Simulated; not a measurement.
The calculation used an electronic-structure code, DFT PBE, scalar-relativistic, plane waves, PAW. All cells share a 420 eV cutoff and Γ-centred k meshes spaced at most about 0.3 Å⁻¹ (about 0.25 or finer for metals, 2π included). No spin polarisation.

These are static total energies at zero pressure.

Two forms of YZr₃ were relaxed alike.

A.

```xyz
8
Lattice="6.6696 0.0000 0.0000 -3.3348 5.7760 0.0000 0.0000 0.0000 5.2358" Properties=species:S:1:pos:R:3 pbc="T T T"
Y     0.0000    3.8507    1.3090
Y     3.3348    1.9253    3.9269
Zr    3.3348    3.9218    1.3090
Zr   -1.7290    4.8489    3.9269
Zr    1.6058    0.9271    1.3090
Zr    0.0000    1.8542    3.9269
Zr    5.0638    0.9271    1.3090
Zr    1.7290    4.8489    3.9269
```

B.

```xyz
8
Lattice="5.8168 0.0000 0.0000 0.0000 5.8168 0.0000 0.0000 0.0000 5.8168" Properties=species:S:1:pos:R:3 pbc="T T T"
Y     0.0000    0.0000    0.0000
Y     2.9084    2.9084    2.9084
Zr    0.0000    2.9084    1.4542
Zr    0.0000    2.9084    4.3626
Zr    1.4542    0.0000    2.9084
Zr    4.3626    0.0000    2.9084
Zr    2.9084    4.3626    0.0000
Zr    2.9084    1.4542    0.0000
```

Task: Which is lower in energy, and by how much?

Result: A is lower, by 229 meV/atom. A has the Ni3Sn (D0_19) type, space group P6_3/mmc (No. 194), 25.2 Å³/atom and no gap on its mesh; B has the A15 type, space group Pm-3n (No. 223), 24.6 Å³/atom and no gap. Counting all near atoms (those within 1.25 times the shortest distance at each site; a plus sign parts nearer from farther groups), A has Y 12, Zr 12 and B has Y 12, Zr 2+12. Even the lower one lies +0.06 eV/atom against the reference forms of the elements (uncorrected), so neither is stable at this level. Both come from invented guesses.

Cells relaxed within their symmetry can be saddle points.
